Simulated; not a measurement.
An input (plane waves, PAW) for LaSb in the rocksalt structure that has something wrong with it:

```yaml
crystal:
  lattice:
    - [0.0, 3.2717017885, 3.2717017885]
    - [3.2717017885, 0.0, 3.2717017885]
    - [3.2717017885, 3.2717017885, 0.0]
  atoms:
    - { symbol: La, position: [0.5, 0.5, 0.5] }
    - { symbol: Sb, position: [0.0, 0.0, 0.0] }
basis:
  ecutwfc: "80 eV"
  ecutrho_ratio: 4
kpoints:
  mp_grid: { grid: [10, 10, 10] }
hamiltonian:
  xc: pbe
scf:
  occupations: { method: gaussian, width: 0.05 }
  max_iter: 80
output:
  forces: true
  stress: true
magnetization:
  noncollinear: true
  spin_orbit: true
```

Launched as:
```sh
dft run input.yaml --threads 4 --pin off --max-ram 7168MiB --backend cpu --events-out ev --progress --plain --runs-dir out
```

What the program printed:

```
Warning: basis.ecutwfc = 80 eV is below the records' recommended 420 eV, and the density's cutoff is lower with it unless basis.ecutrho_ratio is high enough to keep the records' density cutoff: compare with a run at a higher cutoff
Warning: basis.ecutrho_ratio = 4 (ecutrho = 320 eV) is below the records' recommended 1680 eV
```

SCF trace (energy estimate counted from the last row):
```tsv
iteration	ΔE (eV)	density residual (eV)	M (μB)
1	-226.533	5.94e2	0.00e0
2	-42.825	1.22e2	0.00e0
3	-6.138	2.46e1	0.00e0
4	-0.039	1.08e-1	0.00e0
5	-0.006	1.12e-2	0.00e0
6	-7.4e-05	1.35e-4	0.00e0
7	1.0e-06	2.87e-6	0.00e0
8	0.000	4.38e-8	0.00e0
9	0.000	1.11e-10	0.00e0
```

```
SCF 1 converged in 9 iterations: F = -12228.654353 eV  dr2 = 1.11e-10
SCF converged after 9 iterations
Magnetization: |M| = 0.0000 μB,  M = (+0.0000, +0.0000, +0.0000) μB
Absolute magnetization: 0.0000 μB (∫|m|)
  site 0: m = (+0.0000, +0.0000, +0.0000) μB, |m| = 0.0000 μB  (R = 1.35 Å)
  site 1: m = (+0.0000, +0.0000, +0.0000) μB, |m| = 0.0000 μB  (R = 1.35 Å)
Free energy (F): -12228.654353 eV
E sigma→0 (E₀):  -12228.654353 eV
Fermi energy:    9.940775 eV
--- Forces (eV/Å), atoms counted from 1 ---
  atom   1  La     0.00000000     0.00000000     0.00000000
  atom   2  Sb     0.00000000     0.00000000     0.00000000
--- Stress (GPa, compression-positive) ---
      -26.884181       0.000000       0.000000
        0.000000     -26.884181       0.000000
        0.000000       0.000000     -26.884181
  P = ⅓ Tr σ = -26.8842 GPa (-268.842 kbar)
```

**Question.** What is wrong with it?

**Answer.** A cutoff far too low. Against the sound input: basis.ecutwfc: 420 → "80 eV" (the cap on iterations is only a precaution).

The run converged all the same; its pressure of -27 GPa shows the fault against the sound run's. Its energy lies 258111 meV/atom from the sound one. Run time: 1.5 s on 4 threads of Arm Neoverse V2 (shared host), peak memory 0.45 GiB. The run before the change (PBE with spin–orbit coupling, 420 eV, 10×10×10 mesh) gave:

```tsv
run	P (GPa)	gap on the mesh (eV)	cell moment (μB)	largest force component (eV/Å)
sound	0.1	metal	0.00 (no moment typed)	0.000
spoiled	-26.9	2.85	0.00 (no moment typed)	0.000
```

The start was a prototype's sites filled with these elements; the Crystallography Open Database holds the compound in this structure.
